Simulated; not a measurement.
**ScBi (rocksalt): equation of state and elastic constants**

One table from this session's results is given with a row withheld; the runs are named, their logs left out.

Method: DFT PBEsol, scalar-relativistic, plane waves, PAW.

## The structure to begin with

The structure is cubic, space group Fm-3m (No. 225). The conventional cell has a = 5.939 Å, b = 5.939 Å, c = 5.939 Å, α = 90.00°, β = 90.00°, γ = 90.00°. Sc (site symmetry m-3m) has 6 Bi at 2.97 Å as nearest neighbours. Around Bi (site symmetry m-3m) lie 6 Sc at 2.97 Å.

Coordinates:

```cif
data_structure
_symmetry_space_group_name_H-M 'Fm-3m'
_symmetry_Int_Tables_number 225
_cell_length_a 5.9391
_cell_length_b 5.9391
_cell_length_c 5.9391
_cell_angle_alpha 90.000
_cell_angle_beta 90.000
_cell_angle_gamma 90.000
_cell_volume 209.49
loop_
_atom_site_label
_atom_site_type_symbol
_atom_site_symmetry_multiplicity
_atom_site_Wyckoff_symbol
_atom_site_fract_x
_atom_site_fract_y
_atom_site_fract_z
_atom_site_occupancy
Sc1 Sc 4 b 0.50000 0.00000 0.00000 1
Bi1 Bi 4 a 0.00000 0.00000 0.00000 1
```

This cell comes from an earlier session at PBEsol: 26.186 Å³/atom at 0.00 GPa, on a 10×10×10 mesh.

Volume factors to run: 0.980, 1.020, 0.960, 1.040.

The first run:

Input file input.yaml:

```yaml
crystal:
  lattice:
    - [0.0, 2.9496173536, 2.9496173536]
    - [2.9496173536, 0.0, 2.9496173536]
    - [2.9496173536, 2.9496173536, 0.0]
  atoms:
    - { symbol: Sc, position: [0.5, 0.5, 0.5] }
    - { symbol: Bi, position: [0.0, 0.0, 0.0] }
basis:
  ecutwfc: 420
  ecutrho_ratio: 4
kpoints:
  mp_grid: { grid: [10, 10, 10] }
hamiltonian:
  xc: pbesol
scf:
  occupations: { method: gaussian, width: 0.05 }
output:
  forces: true
  stress: true
  eigenvalues: true
```

Command:

```
$ dft run input.yaml --threads 4 --pin off --max-ram 4096MiB --backend cpu --events-out ev --progress --plain --runs-dir out
```

Among the steps run: At 0.980 of the relaxed volume; Scaling the volume by 1.020; Volume × 0.960; At 1.040 of the relaxed volume.

One of the session's tables, all rows but one given; the rest of the session is left out.

It belongs to the step «Energy and pressure against volume». 

```
volume (Å³/atom)  energy (meV/atom)  pressure (GPa)
          25.139               9.08            2.88
          25.662               2.19            1.36
          26.186               0.00            0.00
          26.710                  ?               ?
          27.234               7.93           -2.34
```

**Question.** Estimate the row for volume (Å³/atom) = 26.710.

Worked estimate for «energy (meV/atom)». A straight line through the neighbours (26.186, 0.00) and (27.234, 7.93) gives 0.00 + (7.93 − 0.00) × (26.710 − 26.186) / (27.234 − 26.186) = 3.96; a parabola fitted to 3 rows on both sides gives 1.91.

As computed: energy (meV/atom): 2.05; pressure (GPa): -1.23. In «energy (meV/atom)» the line misses by +1.91 and the parabola by -0.14.

Wall time of the runs with 2 atoms in the input, where recorded: PBEsol single point (5 runs), 0.85 to 3 s each; PBEsol elastic-constant run, 7.7 s. They ran on 4 threads (processor not recorded). The times give a sense of scale, and aren't a controlled comparison. The program was a development build.
